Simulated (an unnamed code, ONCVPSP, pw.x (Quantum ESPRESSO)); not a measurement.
**From atom to crystal: ONCV potential for nickel**

```json
{"Element": "nickel", "Generator": "ONCVPSP 4.0.1.1 (patched build)", "Type": "optimised norm-conserving Vanderbilt (ONCV)", "Functional": "PBEsol", "Relativity": "scalar-relativistic", "Frozen core": "[Ne]", "Valence charge": "18", "Reference configuration": "3s2 3p6 3d8 4s1 (charge +1)", "Partial waves": "3s+4s: rc 1.40 bohr, ncon 4, nbas 9, qcut 7.9 1/bohr, 2 projectors; 3p: rc 1.25 bohr, ncon 4, nbas 7, qcut 9.8 1/bohr, 2 projectors, debl 0.4 Ha; 3d: rc 1.30 bohr, ncon 4, nbas 8, qcut 13.2 1/bohr, 3 projectors, debl 2.3 Ha; f scattering state at 0.14 Ha: rc 1.35 bohr, ncon 5, nbas 8, qcut 7.6 1/bohr, 2 projectors, debl 2.5 Ha", "Local potential": "polynomial inside 0.85 bohr (lpopt 1, dvloc0 6 Ha)", "Core correction": "Teter function fitted to the true core (icmod 2), fcfact 0.5"}
```

In the p channel the program set the typed energies aside and used -2.954, 0.250 Ha.

Atomic tests: cutoffs needed: 64 Ha and 72 Ha (the cutoffs (Ha) at which the residual kinetic energy of the hardest occupied pseudo-wave falls to 1 and 0.1 mHa per electron); ghost test: no bound ghost flagged; no localised positive-energy state flagged; largest excitation error: +8.2 meV (all-electron minus pseudo) for 3s2 3p6 3d7 4s0, out of 4 test configurations.

Crystal test: bcc Ni in pw.x 7.5, no spin, 17³ k-points, Fermi–Dirac smearing 0.01 Ry, cutoffs 170/680 Ry. The reference is all-electron LAPW (unnamed code) with the same functional, mesh and smearing; V0 and B0 come from Birch–Murnaghan fits to the pressures at five volumes. Errors are pseudo minus all-electron; Δ is the rms difference of the E(V) curves that follow from these fits, minima aligned, over ±6 % about the mean V0. Mesh and smearing are coarse, so the numbers serve the comparison and aren't converged zero-temperature values; the lattice is a test structure that the element need not adopt. Spin polarisation and strong correlation are left out, which matters for this element.

```tsv
V (Å³/atom)	P all-electron (GPa)	P pseudo (GPa)
9.942	12.33	11.98
10.203	5.42	5.06
10.465	-0.55	-0.90
10.727	-5.70	-6.04
10.988	-10.14	-10.48
```

All-electron: a0 = 2.754 Å (V0 = 10.44 Å³/atom), B0 = 224.2 GPa.

Pseudopotential: mean pressure error (GPa): -0.35; a0 (Å): 2.752; a0 error (%): -0.05; B0 error (%): +0.7; Δ (meV/atom): 0.8.

Task: At the middle volume, how do free energy and pressure move when the wave cutoff is lowered (ecutrho kept at four times it)?

Result:

```tsv
cutoff (Ry)	shift of F (meV/atom)	shift of P (GPa)
76	+19029.8	-892.25
102	+2745.1	-252.68
136	+66.1	-12.36
```

The run at the middle volume (165 k-points, 11 iterations) took about 3.5 min on one core of a shared host (Neoverse-N1, 64 threads, 124 GiB, load 47).
